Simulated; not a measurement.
A band-structure calculation of Ga2AsN as one 4-atom ordering (R3m) on the zincblende lattice with the program, at the level PBE. The geometry is the r2SCAN minimum.

```yaml
crystal:
  lattice:
    - [1.796427374, 1.037167828, 5.9832816456]
    - [-1.796427374, 1.037167828, 5.9832816456]
    - [0.0, -2.0743356559, 5.9832816456]
  atoms:
    - { symbol: "N", position: [0.0008591723, 0.0008591723, 0.0008591723] }
    - { symbol: As, position: [0.5019512134, 0.5019512134, 0.5019512134] }
    - { symbol: Ga, position: [0.6378321106, 0.6378321106, 0.6378321106] }
    - { symbol: Ga, position: [0.1093575037, 0.1093575037, 0.1093575037] }
kpoints:
  mp_grid: { grid: [8, 8, 8] }
  band_path:
    path:
      - [[0.0, 0.0, 0.0], [-0.5, -0.5, -0.5], [-0.5, -0.18669883319, -0.81330116681]]
      - [[-0.18669883319, 0.18669883319, -0.5], [0.0, 0.0, -0.5], [0.0, 0.0, 0.0], [0.0, 0.343349416595, -0.343349416595]]
      - [[-0.343349416595, 0.0, -0.656650583405], [-0.5, 0.0, -0.5], [0.0, 0.0, 0.0]]
    npoints: 10
hamiltonian:
  xc: pbe
scf:
  occupations: { method: fermi_dirac, width: 0.02 }
  n_extra_bands: 5
output:
  forces: true
  stress: true
  eigenvalues: true
```

In the abridged output below, numbers in square brackets stand for lines, or ends of lines, that were taken out.
```
Functional definition: PBE
Crystal: 4 atoms, lattice volume = 66.888 Å³
Basis set: ecut = 420 eV, 1285 PW (Γ), FFT grids on a1−a3, a2−a3, a3
Bands: 28, of which v1, the nominal top of the filled ones, is band 23 counted from 1 (22 counted from 0)
Symmetry: 6 space group operations
Space group: R3m (ITA 160)
k-points: 65 of 512 (time reversal used)
SCF 1 converged in 6 iterations: F = -12806.326129 eV  dr2 = 2.79e-8
SCF converged after 6 iterations
Free energy (F): -12806.326129 eV
Internal energy: -12806.324435 eV  (E = F + TS)
E sigma→0 (E₀):  -12806.325282 eV
Entropy (-TS):   -0.001694 eV (-0.423 meV/atom)
[1]
--- Forces (eV/Å), atoms counted from 1 ---
[2]
--- Stress (GPa, compression-positive) ---
        3.675794       0.000000       0.000000
        0.000000       3.675794       0.000000
        0.000000       0.000000       4.673375
  P = ⅓ Tr σ = 4.0083 GPa (40.083 kbar)
--- Band table (eV; the first three rows and the last of 65) ---
[3]
```

The rows of the band table are 0: (0, 0, 0) = Γ, 1: (0, 0, 1/8), 2: (0, 0, 1/4), 64: (-1/2, -1/2, -1/2) = T.

**Question.** Give the withheld lines. They hold the Fermi energy and the band table, the forces.

**Answer.**
```
[1]
Fermi energy:    9.830565 eV
[2]
  atom   1  N       0.00000      0.00000    -0.14661
  atom   2  As      0.00000      0.00000      0.21606
  atom   3  Ga      0.00000      0.00000      0.14104
  atom   4  Ga      0.00000      0.00000    -0.21047
[3]
  k-point 0: bands = […, 1.9959, 6.9435, 6.9435, 8.0205, 8.3652, 10.2154, 10.2154, 13.3277, 14.9718, 14.9718, …]
  k-point 1: bands = […, 2.1683, 5.8517, 6.7831, 8.0306, 8.4107, 9.4917, 9.7667, 13.8820, 14.5849, 14.8784, …]
  k-point 2: bands = […, 2.5614, 4.5766, 6.2296, 6.4309, 7.5063, 8.9617, 10.6345, 13.1629, 13.6588, 15.0090, …]
  k-point 64: bands = […, 4.2292, 4.7240, 6.9799, 6.9799, 9.9703, 10.0380, 10.0380, 13.3284, 13.6192, 15.2506, …]
```
Only the leading digits can be foreseen; the rest is this run's record.

All values are calculated for a non-magnetic cell, which may be hypothetical.

The runs are scalar-relativistic, without spin-orbit coupling.

Where bands overlap, v1 and c1 are numbered by the electron count and aren't everywhere filled or empty.

Overlapping bands make a metal at that level, for which these meshes are coarse; small forces, stresses and energy differences are uncertain.

Wall-clock times with 4 atoms in the input: PBE band structure, 5.8 s; PBE relaxation, 44 s; r2SCAN relaxation, 46 s. They ran on 2 threads (processor not recorded). The times give a sense of scale, and aren't a controlled comparison. The program was a development build.
